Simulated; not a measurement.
Input

```yaml
crystal:
  lattice:
    - [4.416979067, 0.0, 0.0]
    - [-2.2084895335, 3.82521608, 0.0]
    - [0.0, 0.0, 2.7131581976]
  atoms:
    - { symbol: Rh, position: [0.0, 0.0, 0.0] }
    - { symbol: Rh, position: [0.3333333333, 0.6666666667, 0.5] }
    - { symbol: Rh, position: [0.6666666667, 0.3333333333, 0.5] }
hamiltonian:
  xc: blyp
  pseudopotentials:
    kind: paw
    paw:
      Rh: "pseudopotentials/Rh.paw"
basis:
  ecutwfc: 420
  fft_grid_basis: typed
kpoints:
  mp_grid: { grid: [9, 9, 13], shift: [0, 0, 0] }
magnetization:
  spin_polarized: false
scf:
  occupations: { method: fermi_dirac, width: 0.1 }
  lower_state_search: "off"
output:
  stress: true
```

Output

```
Engine: dft, x86_64-unknown-linux-gnu
Pseudopotentials: kind: paw
Pseudopotential: Rh, paw, valence charge 17, recommended cutoff 420 eV (normal) 
Functional definition: BLYP
  parameter beta = 0.0042
  parameter a = 0.04918
  parameter b = 0.132
  parameter c = 0.2533
  parameter d = 0.349
  exchange = b88_x(beta = beta)
  correlation = lyp_c(a = a, b = b, c = c, d = d)
Crystal: 3 atoms, lattice volume = 45.841 Å³
Basis set: ecut = 420 eV, 915 PW (Γ), exchange–correlation on 60×60×40 points (8 copies of the dense FFT grid, shifted against one another)
Bands: 31, of which v1, the nominal top of the filled ones, is band 26 counted from 1 (25 counted from 0)
Symmetry: 24 space group operations
Space group: P6/mmm (ITA 191), of the structure as read, at distance tolerance 3.6e-5 Å
k-points: 84 of 1053
Non-local potential: Rh, projectors of the file, l = 0: 3, l = 1: 2, l = 2: 2, l = 3: 1
PAW form: soft (Blöchl's): semilocal exchange-correlation on the pseudo side does not see the compensation charge
PAW frozen core: Rh, regenerated for the run's functional, and the local potential with it (the file was generated under x = pbe(κ = 0.804, μ = 0.2195149727645171), c = pbe(β = 0.06672455060314922))
PAW one-centre angular grid: Rh, 590 points (default); XC on 64 Gauss nodes
Initial density: superposition of atomic densities (neutral atoms: chi_scale 0, normalization atom), corrected by the library's trained network
Initial wavefunctions: pseudopotential atomic-orbital guess
Functional: x = b88, c = lyp
SCF iter   1: F=—  HF=-19250.892258 eV  |F-HF|=—  |Δ(HF+E_count)|=         —  Δρ=1.60e-2  dr2=1.11e-1  ethr=1.77e-3  ⟨swp⟩=5.2  Hψ=8797  notcnv=0
SCF iter   2: F=—  HF=-19250.877972 eV  |F-HF|=—  |Δ(HF+E_count)|=   1.43e-2  Δρ=8.75e-3  dr2=3.84e-2  ethr=2.17e-4  ⟨swp⟩=1.1  Hψ=3282  notcnv=0
SCF iter   3: F=—  HF=-19250.872873 eV  |F-HF|=—  |Δ(HF+E_count)|=   5.10e-3  Δρ=1.22e-3  dr2=6.12e-4  ethr=7.52e-5  ⟨swp⟩=2.0  Hψ=3624  notcnv=0
SCF iter   4: F=—  HF=-19250.872954 eV  |F-HF|=—  |Δ(HF+E_count)|=   8.10e-5  Δρ=1.05e-3  dr2=2.44e-4  ethr=1.20e-6  ⟨swp⟩=2.6  Hψ=4801  notcnv=0
SCF iter   5: F=—  HF=-19250.872896 eV  |F-HF|=—  |Δ(HF+E_count)|=   5.76e-5  Δρ=7.36e-5  dr2=1.23e-6  ethr=4.78e-7  ⟨swp⟩=2.2  Hψ=4289  notcnv=0
SCF iter   6: F=—  HF=-19250.872911 eV  |F-HF|=—  |Δ(HF+E_count)|=   1.47e-5  Δρ=9.58e-6  dr2=1.71e-8  ethr=1.96e-10  ⟨swp⟩=4.0  Hψ=9698  notcnv=0
SCF iter   7: F=-19250.872911 eV  HF=-19250.872911 eV  |F-HF|=9.24e-10  |Δ(HF+E_count)|=   1.42e-8  Δρ=2.79e-6  dr2=2.25e-9  ethr=3.36e-11  ⟨swp⟩=2.0  Hψ=8032  notcnv=0
SCF 1 converged in 7 iterations: F = -19250.872911 eV  dr2 = 2.25e-9
SCF converged after 7 iterations
Free energy (F): -19250.872911 eV
Harris-Foulkes:  -19250.872911 eV  (|F-HF|=9.24e-10)
Internal energy: -19250.665987 eV  (E = F + TS)
E sigma→0 (E₀):  -19250.769449 eV
Entropy (-TS):   -0.206924 eV (-68.975 meV/atom)
Fermi energy:    20.038468 eV
--- Per-component energies (eV) ---
  E_band       = -354.313326
  E_kinetic    = 1717.465650
  E_local      = -5118.388690  (includes V_loc(G=0)·N_el)
  E_nonlocal   = 1066.845251
  E_hartree    = 1805.096940
  E_xc         = -653.979152
  E_vxc        = -818.517694  (∫ρ·V_xc dr)
  E_paw        = -10814.900113  (= ΣΔE_a)
  E_vpaw       = -811.911304  (= ΣTr[D̂ρ^β])
  E_aug_tail   = 0.002482  (compensation charges beyond the density's cutoff)
  E_ewald      = -7253.072568
  E_core_change = 0.264214  (= ΣΔE_core)
  E_smearing   = -0.206924  (= −TS)
  E_closure    = 0.000000  (closes the sum)
  Σ components = -19250.872911   (vs F -19250.872911, Δ=0.00e0)
--- Stress (GPa, compression-positive) ---
        0.169831      -0.000000       0.000000
       -0.000000       0.169831       0.000000
        0.000000       0.000000      -0.527384
  P = ⅓ Tr σ = -0.0626 GPa (-0.626 kbar)
```

Cost: the BLYP equation of state behind this (3 atoms in its input) took 1.6 s of wall time on 2 threads (processor not recorded). The program was a development build.
